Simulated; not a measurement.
Input

```yaml
crystal:
  lattice:
    - [0.0, 1.9203659142, 1.9203659142]
    - [1.9203659142, 0.0, 1.9203659142]
    - [1.9203659142, 1.9203659142, 0.0]
  atoms:
    - { symbol: V, position: [0.0, 0.0, 0.0] }
hamiltonian:
  xc: revpbe
  pseudopotentials:
    kind: paw
    paw:
      V: "pseudopotentials/V.paw"
basis:
  ecutwfc: 420
  fft_grid_basis: typed
kpoints:
  mp_grid: { grid: [23, 23, 23], shift: [0, 0, 0] }
magnetization:
  spin_polarized: false
scf:
  occupations: { method: fermi_dirac, width: 0.1 }
output:
  write_density: true
  write_potential: true
  elf: true
  volumetric_format: npy
```

and its output:

```
Engine: dft, aarch64-unknown-linux-gnu
Pseudopotentials: kind: paw
Pseudopotential: V, paw, valence charge 13, recommended cutoff 420 eV (normal) 
Functional definition: revPBE
  parameter kappa = 1.245
  parameter beta = 0.06672455060314922
  exchange = pbe_x(kappa = kappa, mu = beta*pi^2/3)
  correlation = pbe_c(beta = beta)
Crystal: 1 atoms, lattice volume = 14.164 Å³
Basis set: ecut = 420 eV, 283 PW (Γ)
Bands: 11, of which v1, the nominal top of the filled ones, is band 7 counted from 1 (6 counted from 0)
Symmetry: 48 space group operations
Space group: Fm-3m (ITA 225), of the structure as read, at distance tolerance 2.4e-5 Å
k-points: 364 of 12167
Non-local potential: V, projectors of the file, l = 0: 3, l = 1: 2, l = 2: 3, l = 3: 1
PAW form: soft (Blöchl's): semilocal exchange-correlation on the pseudo side does not see the compensation charge
PAW frozen core: V, regenerated for the run's functional, and the local potential with it (the file was generated under x = pbe(κ = 0.804, μ = 0.2195149727645171), c = pbe(β = 0.06672455060314922))
PAW one-centre angular grid: V, 590 points (default); XC on 64 Gauss nodes
Initial density: superposition of atomic densities (neutral atoms: chi_scale 0, normalization atom), corrected by the library's trained network
Initial wavefunctions: pseudopotential atomic-orbital guess
Functional: x = revpbe(κ = 1.245, μ = 0.2195149727645171), c = pbe(β = 0.06672455060314922)
SCF iter   1: F=—  HF=-2915.355072 eV  |F-HF|=—  |Δ(HF+E_count)|=         —  Δρ=2.05e-3  dr2=2.80e-4  ethr=1.77e-3  ⟨swp⟩=4.0  Hψ=19964  notcnv=0
SCF iter   2: F=—  HF=-2915.355110 eV  |F-HF|=—  |Δ(HF+E_count)|=   3.80e-5  Δρ=1.17e-3  dr2=6.57e-5  ethr=2.15e-6  ⟨swp⟩=1.2  Hψ=7104  notcnv=0
SCF iter   3: F=—  HF=-2915.355167 eV  |F-HF|=—  |Δ(HF+E_count)|=   5.62e-5  Δρ=5.07e-4  dr2=2.00e-5  ethr=5.06e-7  ⟨swp⟩=3.0  Hψ=6487  notcnv=0
iter 4 did not close the SCF: its close was put off for the readings that it lacked (scf_convergence_deferred on its scf_iter line)
SCF iter   4: F=-2915.355177 eV  HF=-2915.355177 eV  |F-HF|=1.65e-9  |Δ(HF+E_count)|=   1.06e-5  Δρ=3.15e-5  dr2=5.66e-8  ethr=1.54e-7  ⟨swp⟩=2.2  Hψ=4825  notcnv=0
iter 5 did not close the SCF: its close was put off for the readings that it lacked (scf_convergence_deferred on its scf_iter line)
SCF iter   5: F=-2915.355177 eV  HF=-2915.355177 eV  |F-HF|=8.87e-10  |Δ(HF+E_count)|=   1.51e-8  Δρ=1.02e-5  dr2=5.87e-9  ethr=4.35e-10  ⟨swp⟩=2.9  Hψ=7101  notcnv=0
SCF iter   6: F=-2915.355177 eV  HF=-2915.355177 eV  |F-HF|=1.59e-11  |Δ(HF+E_count)|=  1.30e-10  Δρ=1.53e-6  dr2=1.33e-10  ethr=4.52e-11  ⟨swp⟩=1.0  Hψ=11840  notcnv=0
SCF 1 converged in 6 iterations: F = -2915.355177 eV  dr2 = 1.33e-10
SCF converged after 6 iterations
Free energy (F): -2915.355177 eV
Harris-Foulkes:  -2915.355177 eV  (|F-HF|=1.59e-11)
Internal energy: -2915.296332 eV  (E = F + TS)
E sigma→0 (E₀):  -2915.325755 eV
Entropy (-TS):   -0.058845 eV (-58.845 meV/atom)
Fermi energy:    15.972411 eV
--- Per-component energies (eV) ---
  E_band       = -156.348467
  E_kinetic    = 335.067193
  E_local      = -927.835073  (includes V_loc(G=0)·N_el)
  E_nonlocal   = -46.691584
  E_hartree    = 422.294771
  E_xc         = -130.232152
  E_vxc        = -164.849784  (∫ρ·V_xc dr)
  E_paw        = -1115.346832  (= ΣΔE_a)
  E_vpaw       = -196.628729  (= ΣTr[D̂ρ^β])
  E_aug_tail   = 0.000259  (compensation charges beyond the density's cutoff)
  E_ewald      = -1452.515581
  E_core_change = -0.037333  (= ΣΔE_core)
  E_smearing   = -0.058845  (= −TS)
  E_closure    = 0.000000  (closes the sum)
  Σ components = -2915.355177   (vs F -2915.355177, Δ=0.00e0)
--- Band table (eV; the first three rows and the last of 364) ---
  k-point 0: bands = ["-48.1980", "-21.5286", "-21.5286", "-21.5286", "9.1779", "16.1427", "16.1427", "16.1427", "17.8487", "17.8487", "33.4964"]
  k-point 1: bands = ["-48.1953", "-21.5433", "-21.5305", "-21.5305", "9.2470", "16.1054", "16.1671", "16.1671", "17.8340", "17.8340", "33.5348"]
  k-point 2: bands = ["-48.1873", "-21.5859", "-21.5358", "-21.5358", "9.4516", "16.0000", "16.2346", "16.2346", "17.7965", "17.7965", "33.6020"]
  k-point 363: bands = ["-47.9999", "-22.0339", "-22.0086", "-21.8036", "13.7478", "14.8377", "15.1147", "17.5625", "19.2372", "24.8877", "25.1376"]
```

Timing: the run behind this took 2.7 s of wall time on 2 threads (processor not recorded). The program was a development build.
